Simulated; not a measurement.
These are results of DFT PBE, scalar-relativistic, plane waves, PAW, and for the lanthanide a 4f-in-core norm-conserving potential, not measurements. All cells share a 660 eV cutoff and Γ-centred k meshes spaced at most about 0.3 Å⁻¹ (about 0.25 or finer for metals, 2π included). No spin polarisation in the final relaxations.

These are static total energies at zero pressure.

Two relaxed structures of NdSb2:

A.

```cif
data_structure
_symmetry_space_group_name_H-M 'P6/mmm'
_symmetry_Int_Tables_number 191
_cell_length_a 5.1474
_cell_length_b 5.1474
_cell_length_c 3.9147
_cell_angle_alpha 90.000
_cell_angle_beta 90.000
_cell_angle_gamma 120.000
_cell_volume 89.83
loop_
_atom_site_label
_atom_site_type_symbol
_atom_site_symmetry_multiplicity
_atom_site_Wyckoff_symbol
_atom_site_fract_x
_atom_site_fract_y
_atom_site_fract_z
_atom_site_occupancy
Nd1 Nd 1 a 0.00000 0.00000 0.00000 1
Sb1 Sb 2 d 0.33333 0.66667 0.50000 1
```

B.

```cif
data_structure
_symmetry_space_group_name_H-M 'P4/mmm'
_symmetry_Int_Tables_number 123
_cell_length_a 4.6088
_cell_length_b 4.6088
_cell_length_c 4.6296
_cell_angle_alpha 90.000
_cell_angle_beta 90.000
_cell_angle_gamma 90.000
_cell_volume 98.34
loop_
_atom_site_label
_atom_site_type_symbol
_atom_site_symmetry_multiplicity
_atom_site_Wyckoff_symbol
_atom_site_fract_x
_atom_site_fract_y
_atom_site_fract_z
_atom_site_occupancy
Nd1 Nd 1 a 0.00000 0.00000 0.00000 1
Sb1 Sb 2 e 0.00000 0.50000 0.50000 1
```

Question: Which is lower in energy, and by how much?

Answer: B is lower, by 214 meV/atom. A has space group P6/mmm (No. 191), 29.9 Å³/atom and no gap on its mesh; B has space group P4/mmm (No. 123), 32.8 Å³/atom and no gap. Counting Sb atoms around Nd (those within 1.25 times the shortest such distance or 1.15 times the sum of covalent radii, 1.27 where that leaves under three), A has Nd 12 and B has Nd 8. A holds Sb–Sb nets (shortest 2.97 Å); in B the shortest Sb–Sb distance is 3.26 Å, near bonding range too. The lower one is the more open, so pressure narrows the difference. Both come from invented guesses.

These runs have no spin–orbit coupling, which can matter for Sb. Cells relaxed within their symmetry can be saddle points.

The lanthanide is trivalent by construction, without f bands, f moments or other valences.

Cost: of two of the runs behind this (PBE cell relaxation; inputs of 3 atoms), the shorter took 2.1 min of wall time and the longer 2.8 min, on one thread of Arm Neoverse V1. Launch command: `dft run input.yaml --threads 1 --pin off --max-ram 2560MiB --backend cpu --events-out ev --progress --plain --runs-dir out`. The hosts were shared with other jobs. The program was a development build.
